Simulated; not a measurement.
Level of theory: DFT PBE, scalar-relativistic, plane waves, PAW. Settings: cutoff 420 eV, Γ-centred meshes spaced at most about 0.3 Å⁻¹, and about 0.25 Å⁻¹ or finer for metals (2π included), Gaussian smearing. Collinear spin in cells that started with moments and kept them past the coarse steps, no spin elsewhere.

All energies are static (0 K, no zero-point motion).

Two relaxed structures of Mg₃NiS₄:

A. (no spin)

```
CELL_PARAMETERS angstrom
3.63701 0.00000 0.00000
0.00000 3.63701 0.00000
0.00000 0.00000 10.11530
ATOMIC_POSITIONS crystal
Mg 0.00000 0.00000 0.75805
Mg 0.00000 0.00000 0.24195
Mg 0.50000 0.50000 0.50000
Ni 0.50000 0.50000 0.00000
S 0.00000 0.00000 0.00000
S 0.50000 0.50000 0.23361
S 0.00000 0.00000 0.50000
S 0.50000 0.50000 0.76639
```

B. (site moments Ni 1.3 μB)

```
CELL_PARAMETERS angstrom
5.58106 0.00000 0.00000
0.00000 5.58106 0.00000
0.00000 0.00000 5.58106
ATOMIC_POSITIONS crystal
Mg 0.50000 0.00000 0.00000
Mg 0.00000 0.00000 0.50000
Mg 0.00000 0.50000 0.00000
Ni 0.50000 0.50000 0.50000
S 0.73827 0.26173 0.73827
S 0.73827 0.73827 0.26173
S 0.26173 0.26173 0.26173
S 0.26173 0.73827 0.73827
```

Task: Which is lower in energy, and by how much?

Result: A is lower, by 38 meV/atom. A has Mg and Ni ordered on rock salt sites, space group P4/mmm (No. 123), 16.7 Å³/atom and no gap on its mesh; B has Mg and Ni ordered on zinc blende sites, space group P-43m (No. 215), 21.7 Å³/atom and no gap. Counting S atoms around Mg and Ni (those within 1.25 times the shortest such distance or 1.15 times the sum of covalent radii), A has Mg 6, Ni 6 and B has Mg 4, Ni 4. Their magnetic states differ too. The denser one is the lower, and pressure would at first widen the difference. Both come from invented guesses.

No Hubbard U is applied to the 3d shell of Ni. The magnetic state reached may not be the lowest. Trial moments died out on the coarse mesh in P4/mmm; another magnetic start might hold. Cells relaxed within their symmetry can be saddle points. Some structure types and database cells were kept out of the candidates from the start, so a known form may be missing.

Wall-clock times with 8 atoms in the input, where recorded: PBE single point, 6.8 s; PBE cell relaxation (2 runs), 32 to 58 s each. They ran on one thread of AMD EPYC 9R45 (Zen 5). Launch command: `dft run input.yaml --threads 1 --pin off --max-ram 2560MiB --backend cpu --events-out ev --progress --plain --runs-dir out`. The times give a sense of scale, and aren't a controlled comparison. The hosts were shared, and the program was a development build.
